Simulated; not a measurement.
InGaP₂, ordered on the zincblende lattice (P-4m2) with 4 atoms a cell, relaxed with r2SCAN in a plane-wave code. The symmetry is P-4m2 (No. 115, tetragonal); conventional cell a = 4.004 Å, c = 5.713 Å, 22.90 Å³ an atom. Ga has 4 P at 2.39 Å; P has 2 Ga at 2.39 Å and 2 In at 2.53 Å; In has 4 P at 2.53 Å.

The axes x, y and z are those of this cell:
```xyz
4
Lattice="4.0043 0.0000 0.0000 0.0000 4.0043 0.0000 0.0000 0.0000 5.7126" Properties=species:S:1:pos:R:3 pbc="T T T"
Ga    0.0000    0.0000    0.0000
P     0.0000    2.0022    1.3062
In    2.0022    2.0022    2.8563
P     2.0022    0.0000    4.4064
```

Unstrained: The PBE gap is direct at Γ: 0.922 eV. r2SCAN gives a direct gap of 1.360 eV at Γ. HSE06 gives a direct gap of 1.777 eV at Γ. Meshes: PBE 6×6×4, r2SCAN 6×6×4, HSE06 4×4×4. Strains are changes of length per length. After each strain the atoms were relaxed again with r2SCAN within the symmetry that the strain leaves, so tilts or polar shifts that break it weren't tested; points keep the names that they have in the unstrained zone. All values are calculated for a non-magnetic cell, which may be hypothetical.

Question: For epitaxial -2.74 % in the xy plane, how far does the free direction move, and what happens to the gap?

Answer: The normal strain at zero normal stress is +2.57 %, 0.94 of the in-plane strain with the sign turned. PBE: the gap goes from 0.922 to 1.016 eV (+0.094 eV); with r2SCAN the top three valence levels at Γ, grouped 2+1 from the top over 185 meV, become 2+1 over 484 meV. r2SCAN: the gap goes from 1.360 to 1.472 eV (+0.112 eV). HSE06: the gap goes from 1.777 to 1.892 eV (+0.115 eV).

Question: Apply isotropic -0.54 % on every length. How far does the gap move, against the unstrained cell?

Answer: PBE: the gap goes from 0.922 to 1.016 eV (+0.094 eV); with r2SCAN the top three valence levels at Γ, grouped 2+1 from the top over 185 meV, become 2+1 over 193 meV. r2SCAN: the gap goes from 1.360 to 1.454 eV (+0.094 eV). HSE06: the gap goes from 1.777 to 1.879 eV (+0.102 eV). The r2SCAN energy rises by 1.5 meV an atom.

No spin-orbit coupling is included; it can move band edges with weight on the heavy atoms by tenths of an eV.

The meshes of the hybrids are coarse, so their gaps aren't converged to the digits shown.

The splittings at Γ are without spin-orbit coupling, which regroups them where it is of like size or larger.

Wall time of the runs with 4 atoms in the input: PBE single point (2 runs), 2.1 to 2.2 s each on 4 threads; r2SCAN single point (3 runs), 4.7 to 11 s each on 2 to 4 threads; PBE band structure, 8 s on 2 threads; PBE relaxation, 20 s on 2 threads; r2SCAN relaxation, 40 s on 2 threads; HSE06 single point (3 runs), 40 to 86 s each on 2 to 4 threads. They ran on Arm Neoverse V1 or Arm Neoverse V2. Launch command of the longest: `dft run input.yaml --threads 2 --pin off --max-ram 2211MiB --backend cpu --events-out ev --progress --plain --runs-dir out`. This isn't a like-for-like benchmark. The hosts were shared, so the times are rough. The program was a development build.
